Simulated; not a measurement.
The cell is an ordered 8-atom cell of YGa3N4 on the wurtzite lattice (P3m1); cell and atoms were relaxed with r2SCAN. It is trigonal, P3m1 (No. 156); a = 3.316 Å, c = 10.878 Å in the conventional setting, 12.94 Å³ an atom. Around Ga lie 4 N at 1.96–2.01 Å; around Ga lie 4 N at 1.93–2.00 Å; around Ga lie 4 N at 1.96–2.00 Å; around Y lie 4 N at 2.13–2.32 Å; around N lie 4 Ga at 1.96–2.00 Å; around N lie 1 Ga at 1.93 Å and 3 Y at 2.13 Å; around N lie 3 Ga at 2.01 Å and 1 Y at 2.32 Å.

```
CELL_PARAMETERS angstrom
3.31553 0.00000 0.00000
-1.65777 2.87133 0.00000
0.00000 0.00000 10.87767
ATOMIC_POSITIONS crystal
Ga 0.33333 0.66667 0.01753
Ga 0.33333 0.66667 0.48373
Ga 0.66667 0.33333 0.25039
Y 0.66667 0.33333 0.74786
N 0.33333 0.66667 0.19737
N 0.33333 0.66667 0.66113
N 0.66667 0.33333 0.43056
N 0.66667 0.33333 0.96143
```

The questions ask for values computed with an electronic-structure code on this geometry. The cell comes from a prototype generator: it can be a known phase or a hypothetical one. No magnetic order is allowed.

Given (12×12×2 mesh): The PBE gap is indirect, 1.60 eV (A to Γ), below the direct gap of 1.62 eV at Γ. Least and direct gap differ so little that the kind isn't settled.

Q: How does the gap change from PBE to PBE+SOC (12×12×2)?

A: With PBE+SOC the valence top lies at A and the conduction bottom at Γ, 1.60 eV higher; the smallest vertical gap, at Γ, is 1.61 eV. Least and direct gap differ so little that the kind isn't settled. The gap differs by 0.00 eV from PBE's.

Q: How does the gap change from PBE to HSE06 (6×6×2)?

A: The HSE06 gap is indirect, 2.67 eV (A to Γ), below the direct gap of 2.69 eV at Γ. The gap differs by +1.07 eV from PBE's.

Q: Order these levels by the gap that they give, smallest first.
A. r2SCAN
B. PBE
C. HSE06
D. PBE0

A: B (1.60 eV), A (1.97 eV), C (2.67 eV), D (3.34 eV).

Only the levels marked +SOC include spin-orbit coupling.

The meshes of the hybrids are coarse, so their gaps aren't converged to the digits shown.

Timing: 7 timed runs behind this (inputs of 8 atoms) took 8.4 to 84 s of wall time each (median 48 s), on 4 threads of Arm Neoverse V2. For example: PBE band structure, 8.4 s; r2SCAN single point, 10 s; PBE relaxation, 33 s; r2SCAN relaxation, 48 s; HSE06 single point, 83 s; PBE0 single point, 84 s. Launch command: `dft run input.yaml --threads 4 --pin off --max-ram 6451MiB --backend cpu --events-out ev --progress --plain --runs-dir out`. Each time covers all that its run computed. The hosts were shared with other jobs. The program was a development build.
